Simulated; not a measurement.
Crystal: CuO.

```
Cu O
1.0
     3.28802    0.00000    0.00000
    -1.64401    2.84751    0.00000
     0.00000    0.00000    5.38502
Cu O
2 2
Cartesian
  1.6440 0.9492 0.0000
  0.0000 1.8983 2.6925
  1.6440 0.9492 3.3667
  0.0000 1.8983 0.6742
```

Measurements of this composition are mostly on another form, of space group No. 15.

* Program: an electronic-structure code
* Task: relaxation of cell and atoms
* Functional: r2SCAN
* Potentials or basis: built-in PAW
* Cutoff: 500 eV (not typed: the program's choice for these potentials)
* k mesh: 9 × 9 × 5
* Occupations: fermi-dirac, width 0.05 eV
* Spin: no spin polarisation

At the start: volume 12.60 Å³/atom.

**Question.** Where does the relaxation end?

**Answer.** It ends after 8 steps and the volume is 11.08 Å³/atom (-12.1 %); space group P6_3mc (No. 186, to 0.05 Å).

The path:
```csv
step,energy change (eV),largest force (eV/Å),volume (Å³)
1,0.0000,0.0625,50.42
2,-0.2255,0.0931,47.39
3,-0.3084,0.1894,43.77
4,-0.3174,0.1646,43.94
5,-0.3238,0.0543,44.30
6,-0.3249,0.0069,44.31
7,-0.3249,0.0006,44.31
8,-0.3206,0.0005,44.31
```

Final structure:
```
Cu O
1.0
     3.09369    0.00000    0.00000
    -1.54685    2.67921    0.00000
     0.00000    0.00000    5.34533
Cu O
2 2
Direct
  0.66667 0.33333 0.99047
  0.33333 0.66667 0.49047
  0.66667 0.33333 0.63473
  0.33333 0.66667 0.13473
```

Caveat: the plane-wave basis is chosen anew once the cell has moved, so the energies of steps on either side of that aren't comparable; the run has no spin polarisation; the PAW data sets come from PBE, with cores solved anew for the run's functional, which leaves a small shift of forces and pressure.

Timing: the r2SCAN cell relaxation behind this (4 atoms in its input) took 41 s of wall time on 2 threads of Arm Neoverse V2, with a peak memory of 0.42 GiB. The command was `dft run input.yaml --threads 2 --pin off --max-ram 5632MiB --backend cpu --events-out ev --progress --plain --runs-dir out`. The host was shared, so the time is rough. The program was a development build.
